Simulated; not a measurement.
Space group C2/m (No. 12). a = 8.149 Å, b = 6.186 Å, c = 3.781 Å, α = 90.00°, β = 111.97°, γ = 90.00°
```json
{"atom": "Li", "site": "2c", "symmetry": "2/m", "x": "0.0000", "y": "0.0000", "z": "0.5000"}
{"atom": "Si", "site": "8j", "symmetry": "1", "x": "0.6669", "y": "0.8076", "z": "0.1819"}
```

Equation of state of this LiSi4 structure (not necessarily the ground state), with shape and atoms relaxed at each volume where symmetry leaves them free. It has no gap at any of these volumes. Computed with an electronic-structure code, DFT PBE, scalar-relativistic, plane waves, PAW.

Cutoff 420 eV; k points 8×8×10 on the computed 5-atom cell (Γ-centred); Gaussian smearing, width 0.10 eV; no spin polarisation.

```csv
V (Å³/atom),E − E(largest V) (meV/atom),P (GPa)
15.556,30.86,10.34
16.086,1.84,7.23
16.617,-16.05,4.70
17.147,-27.32,2.17
17.677,-30.77,-0.01
18.208,-27.49,-1.89
18.738,-19.07,-3.42
19.445,0.00,-5.18
```

Question: Fit a third-order Birch–Murnaghan equation, E = E0 + (9V0B0/16)·[(x − 1)³B0' + (x − 1)²(6 − 4x)] with x = (V0/V)^(2/3), to E(V).

Answer: V0 = 17.68 Å³/atom, B0 = 64 GPa, B0' = 3.4.

The cell was found from a structure generator's guess, not taken from experiment.

One of the runs behind this, the PBE cell relaxation (5 atoms in its input), took 55 s of wall time on one thread of Arm Neoverse V2, with a peak memory of 0.51 GiB. Launch command: `dft run input.yaml --threads 1 --pin off --max-ram 2560MiB --backend cpu --events-out ev --progress --plain --runs-dir out`. The host was shared with other jobs. The program was a development build.
